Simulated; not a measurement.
All numbers below come from DFT PBE, scalar-relativistic, plane waves, PAW. All cells share a 420 eV cutoff and Γ-centred k meshes spaced at most about 0.3 Å⁻¹ (about 0.25 or finer for metals, 2π included). No spin polarisation.

Temperature and zero-point effects are left out.

Two relaxed structures of SnGeP6:

A.

```
CELL_PARAMETERS angstrom
7.01578 0.00000 0.00000
-3.50789 6.07584 0.00000
0.00000 0.00000 8.67340
ATOMIC_POSITIONS crystal
Sn 0.33333 0.66667 0.83302
Sn 0.66667 0.33333 0.16698
Ge 0.33333 0.66667 0.37168
Ge 0.66667 0.33333 0.62832
P 0.17046 0.34091 0.54709
P 0.34091 0.17046 0.45291
P 0.82954 0.17046 0.45291
P 0.65909 0.82954 0.54709
P 0.82954 0.65909 0.45291
P 0.17046 0.82954 0.54709
P 0.66188 0.83094 0.04039
P 0.83094 0.66188 0.95961
P 0.16906 0.83094 0.04039
P 0.16906 0.33812 0.04039
P 0.33812 0.16906 0.95961
P 0.83094 0.16906 0.95961
```

B.

```
CELL_PARAMETERS angstrom
3.64474 2.10429 3.48637
-3.64474 2.10429 3.48637
0.00000 -4.20858 3.48637
ATOMIC_POSITIONS crystal
Sn 0.75386 0.75386 0.75386
Ge 0.23685 0.23685 0.23685
P 0.28662 0.28662 0.76197
P 0.24145 0.69982 0.69982
P 0.28662 0.76197 0.28662
P 0.76197 0.28662 0.28662
P 0.69982 0.69982 0.24145
P 0.69982 0.24145 0.69982
```

Question: Which would you expect to be lower, and how large is the difference?

Answer: B is lower, by 113 meV/atom. A has space group P-3m1 (No. 164), 23.1 Å³/atom and no gap on its mesh; B has space group R3m (No. 160), 20.1 Å³/atom and no gap. Counting P atoms around Ge and Sn (those within 1.25 times the shortest such distance or 1.15 times the sum of covalent radii; a plus sign parts nearer from farther groups), A has Sn 3+3, Ge 3 and B has Sn 3+3, Ge 3+3. A and B both hold P–P units of three or more atoms. The denser one is the lower, and pressure would at first widen the difference. Both come from invented guesses.

Cells relaxed within their symmetry can be saddle points.
